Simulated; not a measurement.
Notes on K3As

```
CELL_PARAMETERS angstrom
5.59540 0.00000 0.00000
-2.79770 4.84577 0.00000
0.00000 0.00000 9.77531
ATOMIC_POSITIONS crystal
As 0.33330 0.66670 0.25000
As 0.66660 0.33330 0.75000
K 0.00000 0.00000 0.25000
K 0.00000 0.00000 0.75000
K 0.33330 0.66670 0.58330
K 0.66660 0.33330 0.08330
K 0.33330 0.66670 0.91670
K 0.66670 0.33340 0.41670
```

Method: PBE, no spin polarisation; PAW, plane waves to 420 eV, 7×7×4 Γ-centred mesh, fermi-dirac occupations (width 0.1 eV), atoms fixed.

Task: What do density and ELF say about some of the short contacts?

Result: As–K at 3.23 Å: least valence density 0.11 e/Å³ and ELF 0.08 there. K–K at 3.26 Å: least valence density 0.04 e/Å³ and ELF 0.01 there. Both are smooth PAW fields, read partly inside the augmentation spheres.

Task: What does the stress say?

Result: The pressure is 2.7 GPa (compression positive), so with the atoms held at these fractions the cell would first expand.

Task: Which element gives electrons and which takes them?

Result: Bader charges in e: K +0.65, As -1.94. In the mean K gives up most and As takes most.

Task: What is the formation energy?

Result: -0.29 eV an atom against the elements' usual phases (free molecules for gases, crystals otherwise, with no correction for O₂ or N₂), so it is bound against them; other compounds may still compete. Relaxing would lower it.

Task: Is there a gap?

Result: Counting bands on this mesh leaves a gap of 0.35 eV, but it is narrow, so a finer mesh and a narrower smearing would have to settle it.

Task: Which atom feels the largest force, and which way?

Result: The largest is on K5 (and as large on other atoms): 0.06 eV/Å, components (0.00, 0.00, -0.06). It makes 0° with the line to a nearest neighbour, As1 at 3.26 Å, pointing towards it.

Origin: a known structure type with other elements, at an estimated volume, so it need not be a known compound. Caveats: the gap is not wide against the smearing.

Timing: the run behind this (8 atoms in its input) took 90 s on one thread (processor not recorded). The program was a development build.
